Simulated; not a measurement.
## In2Hg2IBr3: competing structures

The calculation used DFT PBE, scalar-relativistic, plane waves, PAW. Settings: cutoff 420 eV, Γ-centred meshes spaced at most about 0.3 Å⁻¹, and about 0.25 Å⁻¹ or finer for metals (2π included), Gaussian smearing. No spin polarisation.

Formation energies are uncorrected and refer to the elements' standard structures at the same level. The references include crystalline Br and crystalline Hg.

All energies are static (0 K, no zero-point motion). Only the structures computed here compete, so a lower one can exist. Weakly bound directions are ill-defined at this level, which has no dispersion term (P4/mmm, Fmm2, P3m1), and this can change margins and order among such cells. Spin–orbit coupling, which can matter for Hg and I, is left out. Kohn–Sham gaps at this level usually fall short of measured ones. The missing spin–orbit coupling can work the other way here. Hg atoms have no neighbour within bonding distance in R-3m, P3m1, so such a cell has in effect fallen apart. The reference forms of Br and I are held partly by dispersion forces, which this level lacks.

Invented guesses were relaxed alike, and ends that match in structure were merged. ΔE counts from the first row. Coordination counts Br or I atoms around Hg and In (for each partner element, those within 1.25 times its shortest distance or 1.15 times the sum of covalent radii, where it is the nearest in units of that sum or under 1.3; a plus sign parts groups by distance over the sum of covalent radii; the shortest distance is added where it exceeds 1.18 times the sum of covalent radii; a slash parts the counts of unlike sites). The ends were matched against large subsets of the Crystallography Open Database and the Materials Project, so a missing match doesn't prove that a structure is unreported.

```csv
#,reached from,type and space group,atoms,Å³/atom,coordination,ΔE (meV/atom),gap on mesh (eV),in databases
1,random cell,R-3m (No. 166),8,65.7,"In 4, Hg 3 from 5.0 Å",0,0.29,no match
2,a cell proposed by chemical analogy,P4/mmm (No. 123),8,43.3,"In 1, Hg 1",25,0.95,no match
3,a cell proposed by chemical analogy,Fmm2 (No. 42),8,40.2,"In 2, Hg 2",37,1.51,no match
4,TiNb3Al2C2 type (P3m1),P3m1 (No. 156),8,40.3,"In 3, Hg 3 from 4.4 Å/6",62,0.44,no match
5,random cell,P-3m1 (No. 164),8,31.4,"In 1+6, Hg 4 from 3.1 Å",75,0.00,no match
```

The lowest: Space group R-3m (No. 166), trigonal, a = 8.714 Å, c = 23.983 Å. In is surrounded by 3 Br at 2.73 Å, 1 I at 2.92 Å and 1 Hg at 5.09 Å; Hg has 3 Br at 4.74 Å, 3 I at 5.03 Å, 3 Hg at 5.03 Å and 1 In at 5.09 Å (long against the sum of covalent radii); I is surrounded by 2 In at 2.92 Å, 6 Br at 4.72 Å and 6 Hg at 5.03 Å; around Br lie 2 In at 2.73 Å, 4 Br at 4.36 Å, 2 I at 4.72 Å and 2 Hg at 4.74 Å. Its energy over the elements is −0.447 eV/atom. A negative formation energy is needed for stability but isn't enough: competing phases decide. An observed structure of this formula, if there is one, may be missing.

```cif
data_structure
_symmetry_space_group_name_H-M 'R-3m:H'
_symmetry_Int_Tables_number 166
_cell_length_a 8.7142
_cell_length_b 8.7142
_cell_length_c 23.9827
_cell_angle_alpha 90.000
_cell_angle_beta 90.000
_cell_angle_gamma 120.000
_cell_volume 1577.19
loop_
_atom_site_label
_atom_site_type_symbol
_atom_site_symmetry_multiplicity
_atom_site_Wyckoff_symbol
_atom_site_fract_x
_atom_site_fract_y
_atom_site_fract_z
_atom_site_occupancy
In1 In 6 c 0.66667 0.33333 0.21140 1
Hg1 Hg 6 c 0.33333 0.66667 0.33236 1
I1 I 3 a 0.00000 0.00000 0.00000 1
Br1 Br 9 d 0.83333 0.66667 0.16667 1
```

The second: Space group P4/mmm (No. 123), tetragonal, a = 5.023 Å, c = 13.739 Å. In is surrounded by 1 Br at 2.84 Å, 4 Br at 3.56 Å and 1 I at 4.03 Å; Hg is surrounded by 1 Br at 2.56 Å, 1 Hg at 2.57 Å and 4 I at 3.78 Å; I has 8 Hg at 3.78 Å and 2 In at 4.03 Å; around Br on a site of symmetry 4mm lies 1 Hg at 2.56 Å; 1 more site not described. The shortest distance is 2.73 Å (In–Br) in the first and 2.56 Å (Hg–Br) in the second. Cells relaxed within their symmetry can be saddle points. Some candidate types were left out of the draw beforehand, so a known form may be missing.
